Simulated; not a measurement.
All numbers below come from DFT PBE, scalar-relativistic, plane waves, PAW. Settings: cutoff 420 eV, Γ-centred meshes spaced at most about 0.3 Å⁻¹ (2π included), Gaussian smearing. No spin polarisation.

Each guess is relaxed in cell and atoms at zero pressure, on a coarse mesh first where it starts far from rest and then on a converged one. The steps can't lower the symmetry of the start, but it can rise. Energies are static (0 K, no zero-point motion).

Two unrelaxed guesses for Sn₅GeSe₆:

A.

```
Sn Ge Se
1.0
     4.26513    0.00000    0.00000
     0.00000    4.26513    0.00000
     0.00000    0.00000   18.09542
Sn Ge Se
5 1 6
Cartesian
  0.0000 0.0000 0.0000
  2.1326 2.1326 3.0160
  0.0000 0.0000 6.0317
  0.0000 0.0000 12.0637
  2.1326 2.1326 15.0795
  2.1326 2.1326 9.0477
  0.0000 0.0000 3.0160
  2.1326 2.1326 6.0317
  0.0000 0.0000 9.0477
  2.1326 2.1326 12.0637
  0.0000 0.0000 15.0795
  2.1326 2.1326 0.0000
```

B.

```
Sn Ge Se
1.0
     4.26513    0.00000    0.00000
    -2.13257    3.69371    0.00000
     0.00000    0.00000   20.89479
Sn Ge Se
5 1 6
Direct
  0.33333 0.66667 0.83333
  0.66667 0.33333 0.66667
  0.33333 0.66667 0.33333
  0.66667 0.33333 0.16667
  0.00000 0.00000 0.00000
  0.00000 0.00000 0.50000
  0.00000 0.00000 0.75000
  0.33333 0.66667 0.58333
  0.66667 0.33333 0.41667
  0.00000 0.00000 0.25000
  0.33333 0.66667 0.08333
  0.66667 0.33333 0.91667
```

Question: Where do they end, and which end is lower?

Answer: B ends lower, by 6 meV/atom. A: P4/mmm at 27.4 Å³/atom → P4/mmm at 27.0 Å³/atom; B: P-3m1 at 27.4 Å³/atom → P-3m1 at 27.0 Å³/atom. Counting Ge or Se atoms around Sn (for each partner element, those within 1.25 times its shortest distance or 1.15 times the sum of covalent radii, where it is the nearest in units of that sum or under 1.3), the end of A and the end of B both have Sn 6. End of A. Conventional cell: a = 4.245 Å, c = 18.000 Å. Sn on a site of symmetry 4mm is surrounded by 6 Se at 3.00–3.11 Å; Ge is surrounded by 6 Se at 2.86–3.00 Å; Se on a site of symmetry 4/mmm is surrounded by 6 Sn at 3.00–3.03 Å; 5 more sites not described. End of B. Conventional cell: a = 4.237 Å, c = 20.805 Å. Around Sn on a site of symmetry 3m lie 6 Se at 3.02 Å; Ge is surrounded by 6 Se at 2.89 Å; Se on its first site is surrounded by 6 Sn at 3.02 Å; 4 more sites not described.

Ends held by symmetry can be saddle points.
